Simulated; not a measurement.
From the elastic tensor of NbN$_{2}$ to moduli and sound speeds

Theory: DFT PBE, scalar-relativistic, plane waves, PAW. Cutoff 420 eV, 14×14×8 k-points (Γ-centred), Fermi-Dirac smearing of 0.15 eV. No spin polarisation.

Symmetry: C2/m, No. 12, monoclinic system. Conventional cell: a = 7.314 Å, b = 2.934 Å, c = 6.156 Å, α = 90.00°, β = 118.62°, γ = 90.00°. Around Nb (site symmetry m) lie 8 N at 2.14 to 2.27 Å. N (site symmetry m) has 5 Nb at 2.14 to 2.27 Å and 1 N at 2.17 Å as nearest neighbours. N (site symmetry m) is surrounded by 1 N at 1.34 Å.

The cell was built by swapping an element in a database structure (itself possibly hypothetical) and relaxing; it need not be the stable form of this composition. In a metal, frequencies and elastic constants depend on the k mesh and the smearing, soft modes and shear constants most.

Relaxed-ion constants (GPa, on the Cartesian axes of the calculation):
```
635.3 157.3 175.5   0.0  19.6   0.0
157.3 534.1 180.0   0.0  25.2   0.0
175.5 180.1 437.1   0.0  51.0   0.0
  0.0   0.0   0.0 166.8   0.0  35.4
 19.6  25.3  51.0   0.0 170.2   0.0
  0.0   0.0   0.0  35.4   0.0 163.8
```

Density 6.927 g/cm³; 6 atoms in 57.98 Å³.

The values that follow are for a polycrystal of randomly turned grains, by Hill's mean where one number stands.

With S = C⁻¹: B_V = (C11+C22+C33+2(C12+C13+C23))/9, G_V = (C11+C22+C33−C12−C13−C23+3(C44+C55+C66))/15, 1/B_R = S11+S22+S33+2(S12+S13+S23), 15/G_R = 4(S11+S22+S33−S12−S13−S23)+3(S44+S55+S66); Hill is their mean. Then v_l = √((B+4G/3)/ρ), v_t = √(G/ρ), v_m = [(2/v_t³+1/v_l³)/3]^(−1/3) and Θ = (ħ/k_B)·v_m·(6π²n/V)^(1/3) for n atoms in the volume V; E = 9BG/(3B+G), ν = (3B−2G)/(2(3B+G)) and A^U = 5G_V/G_R + B_V/B_R − 6.

- Bulk modulus, Voigt / Reuss / Hill: 292.5 / 280.5 / 286.5 GPa
- Shear modulus, Voigt / Reuss / Hill: 173.0 / 164.6 / 168.8 GPa
- Young's modulus: 423 GPa
- Poisson ratio: 0.254
- Pugh ratio B/G: 1.70 (under 1.75, the rule of thumb for brittle)
- Universal anisotropy index: 0.30
- Longitudinal and transverse sound speeds: 8594 and 4937 m/s
- Debye temperature from the mean sound speed: 766 K

Cost: 1 run of about 62 core-minutes, on Arm Neoverse V2 (shared hosts).